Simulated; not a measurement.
Input, command and steps of a relaxation.

```yaml
crystal:
  lattice:
    - [3.6497706457, 0.0, 0.0]
    - [0.0, 3.6497706457, 0.0]
    - [0.0, 0.0, 3.6497706457]
  atoms:
    - { symbol: Fe, position: [0.0, 0.0, 0.0], spin: 4.4 }
    - { symbol: F, position: [0.0, 0.5, 0.5], spin: 0.33 }
    - { symbol: F, position: [0.5, 0.0, 0.5], spin: 0.33 }
    - { symbol: F, position: [0.5, 0.5, 0.0], spin: 0.33 }
basis:
  ecutwfc: 420
kpoints:
  mp_grid: { grid: [6, 6, 6] }
hamiltonian:
  xc: pbe
scf:
  occupations: { method: gaussian, width: 0.1 }
  lower_state_search: "off"
output:
  forces: true
  stress: true
  eigenvalues: true
  populations: true
magnetization:
  spin_polarized: true
relax:
  adjacent_minimum: "off"
  f_tol: 0.04
  max_steps: 70
  cell: { stress_tol: 0.4 }
```

```bash
dft run input.yaml --threads 1 --pin off --max-ram 2560MiB --backend cpu --events-out ev --progress --plain --runs-dir out
```

These are results of DFT PBE, scalar-relativistic, plane waves, PAW, not measurements.

Of 8 frames 8 are shown, positions in Å and forces in eV/Å; the SCF threshold varies from step to step. Steps run on the plane waves of an earlier cell, with a Pulay correction in the pressure. The basis is chosen afresh for the last frame, the zero of the energies, and at times for earlier ones too; energy and pressure step there, also at an unchanged geometry. Here that happened at step 6 (4 meV/atom, -1.0 GPa); the frames before carry an error of that size.

```xyz
4
Lattice="3.6498 0.0000 0.0000 0.0000 3.6498 0.0000 0.0000 0.0000 3.6498" Properties=species:S:1:pos:R:3:forces:R:3 pbc="T T T" step=1 free_energy_over_end_meV_per_atom=200.32 pressure_GPa=-18.03
Fe    0.0000    0.0000    0.0000    0.0000    0.0000    0.0000
F     0.0000    1.8249    1.8249    0.0000    0.0000    0.0000
F     1.8249    0.0000    1.8249    0.0000    0.0000    0.0000
F     1.8249    1.8249    0.0000    0.0000    0.0000    0.0000
4
Lattice="3.4718 0.0000 0.0000 0.0000 3.4718 0.0000 0.0000 0.0000 3.4718" Properties=species:S:1:pos:R:3:forces:R:3 pbc="T T T" step=2 free_energy_over_end_meV_per_atom=35.93 pressure_GPa=-10.04
Fe    0.0000    0.0000    0.0000    0.0000    0.0000    0.0000
F     0.0000    1.7359    1.7359    0.0000    0.0000    0.0000
F     1.7359    0.0000    1.7359    0.0000    0.0000    0.0000
F     1.7359    1.7359    0.0000    0.0000    0.0000    0.0000
4
Lattice="3.2911 0.0000 0.0000 0.0000 3.2911 0.0000 0.0000 0.0000 3.2911" Properties=species:S:1:pos:R:3:forces:R:3 pbc="T T T" step=3 free_energy_over_end_meV_per_atom=7.13 pressure_GPa=9.13
Fe    0.0000    0.0000    0.0000    0.0000    0.0000    0.0000
F     0.0000    1.6456    1.6456    0.0000    0.0000    0.0000
F     1.6456    0.0000    1.6456    0.0000    0.0000    0.0000
F     1.6456    1.6456    0.0000    0.0000    0.0000    0.0000
4
Lattice="3.3724 0.0000 0.0000 0.0000 3.3724 0.0000 0.0000 0.0000 3.3724" Properties=species:S:1:pos:R:3:forces:R:3 pbc="T T T" step=4 free_energy_over_end_meV_per_atom=-2.96 pressure_GPa=-1.47
Fe    0.0000    0.0000    0.0000    0.0000    0.0000    0.0000
F     0.0000    1.6862    1.6862    0.0000    0.0000    0.0000
F     1.6862    0.0000    1.6862    0.0000    0.0000    0.0000
F     1.6862    1.6862    0.0000    0.0000    0.0000    0.0000
4
Lattice="3.3593 0.0000 0.0000 0.0000 3.3593 0.0000 0.0000 0.0000 3.3593" Properties=species:S:1:pos:R:3:forces:R:3 pbc="T T T" step=5 free_energy_over_end_meV_per_atom=-4.21 pressure_GPa=-0.01
Fe    0.0000    0.0000    0.0000    0.0000    0.0000    0.0000
F     0.0000    1.6797    1.6797    0.0000    0.0000    0.0000
F     1.6797    0.0000    1.6797    0.0000    0.0000    0.0000
F     1.6797    1.6797    0.0000    0.0000    0.0000    0.0000
4
Lattice="3.3593 0.0000 0.0000 0.0000 3.3593 0.0000 0.0000 0.0000 3.3593" Properties=species:S:1:pos:R:3:forces:R:3 pbc="T T T" step=6 free_energy_over_end_meV_per_atom=0.07 pressure_GPa=-1.06
Fe    0.0000    0.0000    0.0000    0.0000    0.0000    0.0000
F     0.0000    1.6797    1.6797    0.0000    0.0000    0.0000
F     1.6797    0.0000    1.6797    0.0000    0.0000    0.0000
F     1.6797    1.6797    0.0000    0.0000    0.0000    0.0000
4
Lattice="3.3503 0.0000 0.0000 0.0000 3.3503 0.0000 0.0000 0.0000 3.3503" Properties=species:S:1:pos:R:3:forces:R:3 pbc="T T T" step=7 free_energy_over_end_meV_per_atom=-0.63 pressure_GPa=0.07
Fe    0.0000    0.0000    0.0000    0.0000    0.0000    0.0000
F     0.0000    1.6752    1.6752    0.0000    0.0000    0.0000
F     1.6752    0.0000    1.6752    0.0000    0.0000    0.0000
F     1.6752    1.6752    0.0000    0.0000    0.0000    0.0000
4
Lattice="3.3503 0.0000 0.0000 0.0000 3.3503 0.0000 0.0000 0.0000 3.3503" Properties=species:S:1:pos:R:3:forces:R:3 pbc="T T T" step=8 free_energy_over_end_meV_per_atom=0.00 pressure_GPa=-0.02
Fe    0.0000    0.0000    0.0000    0.0000    0.0000    0.0000
F     0.0000    1.6752    1.6752    0.0000    0.0000    0.0000
F     1.6752    0.0000    1.6752    0.0000    0.0000    0.0000
F     1.6752    1.6752    0.0000    0.0000    0.0000    0.0000
```

The start puts this composition into another compound's structure type, which needn't suit it. At the end the space group is Pm-3m (tolerance 0.05 Å).

It took 29 s on 1 thread of Intel(R) Xeon(R) Platinum 8375C CPU @ 2.90GHz (Ice Lake), on a shared host, peak memory 0.38 GiB.

The k mesh is coarse. The cell holds one magnetic atom, so it can only be ferromagnetic; an antiferromagnetic order may lie lower.